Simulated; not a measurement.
All numbers below come from DFT PBE, scalar-relativistic, plane waves, PAW, and for the lanthanide a 4f-in-core norm-conserving potential. Cutoff 690 eV, Γ-centred meshes of about 0.25 Å⁻¹ or finer for metals and 0.3 Å⁻¹ for insulators (2π included), Gaussian smearing. No spin polarisation.

These are static total energies at zero pressure.

Two forms of Ho2Te3 were relaxed alike.

A.

```
CELL_PARAMETERS angstrom
2.18136 1.25941 11.00632
-2.18136 1.25941 11.00632
0.00000 -2.51882 11.00632
ATOMIC_POSITIONS crystal
Ho 0.39397 0.39397 0.39397
Ho 0.60603 0.60603 0.60603
Te 0.00000 0.00000 0.00000
Te 0.22506 0.22506 0.22506
Te 0.77494 0.77494 0.77494
```

B.

```
CELL_PARAMETERS angstrom
4.21837 0.00000 0.00000
0.00000 4.21837 0.00000
0.00000 0.00000 8.74050
ATOMIC_POSITIONS crystal
Ho 0.50000 0.00000 0.26013
Ho 0.00000 0.50000 0.73987
Te 0.00000 0.50000 0.36968
Te 0.50000 0.00000 0.63032
Te 0.50000 0.50000 0.00000
```

Problem. Which would you expect to be lower, and how large is the difference?

Solution. B is lower, by 15 meV/atom. A has the tetradymite type, space group R-3m (No. 166), 36.3 Å³/atom and a gap of 1.08 eV on its mesh; B has space group P-4m2 (No. 115), 31.1 Å³/atom and no gap. Counting Te atoms around Ho (those within 1.25 times the shortest such distance or 1.15 times the sum of covalent radii, 1.27 where that leaves under three), A has Ho 6 and B has Ho 7. Both come from trial cells of a structure search.

Weakly bound directions are ill-defined at this level, which has no dispersion term (R-3m), and this can change margins and order among such cells. These runs have no spin–orbit coupling, which can matter for Te. Kohn–Sham gaps at this level usually fall short of measured ones. The missing spin–orbit coupling can work the other way here. The zero gap of P-4m2 may come from the functional, which often closes small gaps, or the cell may be a true semimetal. Cells relaxed within their symmetry can be saddle points.

The lanthanide is trivalent by construction, without f bands, f moments or other valences.

Wall time of the runs, where recorded: PBE cell relaxation (2 runs, 5 atoms), 1.9 to 2.9 min each on one thread; PBE phonon run, 12 min on 3 threads. They ran on Intel Xeon Platinum 8375C (Ice Lake). Launch command of the longest: `dft run input.yaml --threads 3 --pin off --max-ram 8448MiB --backend cpu --events-out ev --progress --plain --runs-dir out`. Each time covers all that its run computed. The hosts were shared with other jobs. The program was a development build.
